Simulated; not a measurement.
SiS₂ (CdCl2 type), relaxed with r2SCAN+rVV10, was run under altered settings. All numbers are computed, without spin polarisation but where a row says otherwise.

```xyz
3
Lattice="1.6411 0.9475 5.9319 -1.6411 0.9475 5.9319 0.0000 -1.8949 5.9319" Properties=species:S:1:pos:R:3 pbc="T T T"
Si    0.0000    0.0000    0.0000
S     0.0000    0.0000    4.6203
S     0.0000    0.0000   13.1754
```

The base run's other keys:
```yaml
kpoints:
  mp_grid: { grid: [4, 4, 4] }
hamiltonian:
  xc: hse06
scf:
  occupations: { method: fixed }
  n_extra_bands: 4
```

It takes 14 iterations with 1099 plane waves at 420 eV and 13 k points, and leaves a mean stress of -0.08 GPa. The gap over this mesh is 2.230 eV.

Outcomes, with energy and stress as changes against the base:
```csv
setting,outcome,ΔF (meV/atom),Δ mean stress (GPa),gap on the mesh (eV),iterations
"PBE hybrid, exx coeff 0.5, unscreened",converged,–,-3.3,4.631,18
"PBE hybrid, exx coeff 0.1, unscreened",converged,–,+1.8,1.979,14
"PBE hybrid, exx coeff 0.75, omega 0.2078 1/Å",converged,–,-5.8,4.187,21
hamiltonian.xc: cam_b3lyp,converged,–,+0.8,5.048,16
basis.ecutwfc: 200,"converged, warned",+250,+0.2,2.262,15
basis.ecutwfc: 40,"converged, warned",+13046,-6.7,2.220,15
```
A dash marks a value that wasn't obtained or can't be compared. Stress is positive in compression.

- PBE hybrid, exx coeff 0.5, unscreened. That is 50 % exact exchange, at all ranges, against HSE06's 25 % screened at 0.208 1/Å. The mean stress moves by -3.3 GPa and the gap on the mesh by +2.400 eV (to 4.631). Totals of different functionals aren't comparable.
- PBE hybrid, exx coeff 0.75, omega 0.2078 1/Å. That is 75 % exact exchange, screened with ω = 0.2078 1/Å, against HSE06's 25 % screened at 0.208 1/Å. The mean stress moves by -5.8 GPa and the gap on the mesh by +1.957 eV (to 4.187). Totals of different functionals aren't comparable.
- hamiltonian.xc: cam_b3lyp. The mean stress moves by +0.8 GPa and the gap on the mesh by +2.817 eV (to 5.048). It's another functional on the same cell, so totals aren't comparable.
- basis.ecutwfc: 200. 349 plane waves in place of 1099. The free energy moves by +250 meV an atom, the mean stress by +0.2 GPa and the gap on the mesh by +0.031 eV (to 2.262). The basis is too small: these are errors of the cutoff. Warned: cutoff below recommended.
- basis.ecutwfc: 40. 31 plane waves in place of 1099. The free energy moves by +13046 meV an atom, the mean stress by -6.7 GPa and the gap on the mesh by -0.011 eV (to 2.220). The basis is too small: these are errors of the cutoff. Warned: cutoff below recommended, metallic iterate.

The program warns that its thresholds are loose for a hybrid's stress.

The meshes of the hybrids are coarse, so their gaps aren't converged to the digits shown.

Cost: 7 timed runs behind this (inputs of 3 atoms) needed 3.6 to 29 s of wall time each (median 23 s), on 4 threads (processor not recorded). Of these: HSE06 single point, 29 s. Launch command: `dft run input.yaml --threads 4 --pin off --max-ram 3686MiB --backend cpu --events-out ev --progress --plain --runs-dir out`. The program was a development build.
